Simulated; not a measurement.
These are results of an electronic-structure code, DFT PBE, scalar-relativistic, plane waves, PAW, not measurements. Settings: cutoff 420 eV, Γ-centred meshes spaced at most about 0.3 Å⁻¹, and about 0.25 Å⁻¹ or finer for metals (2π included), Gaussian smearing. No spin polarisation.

These are static total energies at zero pressure.

Two forms of Al₂H₃ were relaxed alike.

1.

```xyz
10
Lattice="5.9563 -1.3628 0.0000 5.9563 1.3628 0.0000 -1.7684 0.0000 6.5951" Properties=species:S:1:pos:R:3 pbc="T T T"
Al    1.6674    0.0000    4.3049
Al    5.2119    0.0000    4.9374
Al    4.2726    0.0000    1.8144
Al    1.3689    0.0000    0.7580
H     3.1936    0.0000    0.4697
H    11.1691    0.0000    1.0562
H     9.3841    0.0000    2.5339
H     5.3373    0.0000    3.1368
H     3.4024    0.0000    4.8451
H     1.4885    0.0000    2.5241
```

2.

```xyz
5
Lattice="3.2178 0.0000 0.0000 -1.6089 2.7867 0.0000 0.0000 0.0000 4.9377" Properties=species:S:1:pos:R:3 pbc="T T T"
Al    0.0000    1.8578    1.1337
Al    1.6089    0.9289    3.8041
H     0.0000    0.0000    0.0000
H     0.0000    1.8578    3.1361
H     1.6089    0.9289    1.8016
```

Task: Which would you expect to be lower, and how large is the difference?

Result: Cell 1 is lower, by 245 meV/atom. Cell 1 has space group Cm (No. 8), 10.7 Å³/atom and no gap on its mesh; cell 2 has the La2O3 (A sesquioxide) type, space group P-3m1 (No. 164), 8.9 Å³/atom and no gap. Counting H atoms around Al (those within 1.25 times the shortest such distance or 1.15 times the sum of covalent radii; a plus sign parts nearer from farther groups; a slash parts the counts of unlike sites), cell 1 has Al 2/2+1/6 and cell 2 has Al 7. The lower one is the more open, so pressure narrows the difference. Even the lower one lies +0.17 eV/atom against the reference forms of the elements (uncorrected), so neither is stable at this level. Origin: cell 1, invented, then shaken at random and relaxed again; cell 2, invented. Shaken at random and relaxed again, cell 2 falls into cell 1, 245 meV/atom lower, so it is a saddle point or a shallow minimum.

With hydrogen, zero-point motion can shift such differences by 10 meV/atom or more. Cells without such a test can be saddle points.
